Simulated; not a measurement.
A trial cell of TiW₃C₄, before relaxation:

Space group I4/mmm (No. 139). a = 4.898 Å, b = 4.898 Å, c = 9.796 Å, α = 90.00°, β = 90.00°, γ = 90.00°
```csv
atom,site,symmetry,x,y,z
Ti,2a,4/mmm,0.0000,0.0000,0.0000
W,4d,-4m2,0.5000,0.0000,0.2500
W,2b,4/mmm,0.5000,0.5000,0.0000
C,4c,mmm.,0.5000,0.0000,0.0000
C,4e,4mm,0.5000,0.5000,0.2500
```

All numbers below come from DFT PBE, scalar-relativistic, plane waves, PAW. Cutoff 420 eV, Gaussian smearing, Γ-centred meshes. Cell and atoms relax first on a coarse mesh and then on a finer one. In between, the cell is made exact in the group found at 0.06 Å. In metals the finer mesh still leaves noise of several meV/atom or more. The steps can't lower the symmetry of their start. No spin polarisation in the relaxation; trial moments died out in a coarse test.

A guess keeps its type if space group and coordination stay and the shape of the cell changes little (axis ratios within about 15 %, angles within 6°); the volume may change.

Q: Does it keep its structure type, or change into something else?

A: It keeps its type. The symmetry stays I4/mmm (No. 139). The volume per atom shrinks by 29.5 %, from 14.7 to 10.4 Å³. The shortest distance goes from 2.45 Å (Ti–C and W–C) to 2.15 Å (Ti–C). The ratio c/a of the conventional cell changes by a factor of 1.00. Counting neighbours within 15 % of an atom's shortest distance, the start has C 6, Ti 6, W 6 and the end C 6, Ti 6, W 6.

Energies over the elements count from the elements' standard structures at the same level, with no fitted energy shifts.

Q: At what energy does it end?

A: −0.09 eV/atom.

The last run used a 12×12×12 mesh for its 8-atom cell and Gaussian smearing of 0.10 eV. Spin–orbit coupling, which can matter for W, is left out. The reference form of C is held partly by dispersion forces, which this level lacks. Symmetry constrained the relaxation, so the result can be a saddle point. Another cell of TiW3C4 relaxed alike but with spin, in P-6m2, lies 60 meV/atom lower, so this cell isn't the stable form at this level.

Wall time of the runs with 8 atoms in the input, where recorded: PBE single point (2 runs), 6.6 to 25 s each; PBE cell relaxation (3 runs), 52 s to 6 min each. They ran on one thread of Arm Neoverse V2. Launch command: `dft run input.yaml --threads 1 --pin off --max-ram 2560MiB --backend cpu --events-out ev --progress --plain --runs-dir out`. Each time covers all that its run computed. The hosts were shared, so the times are rough. The program was a development build.
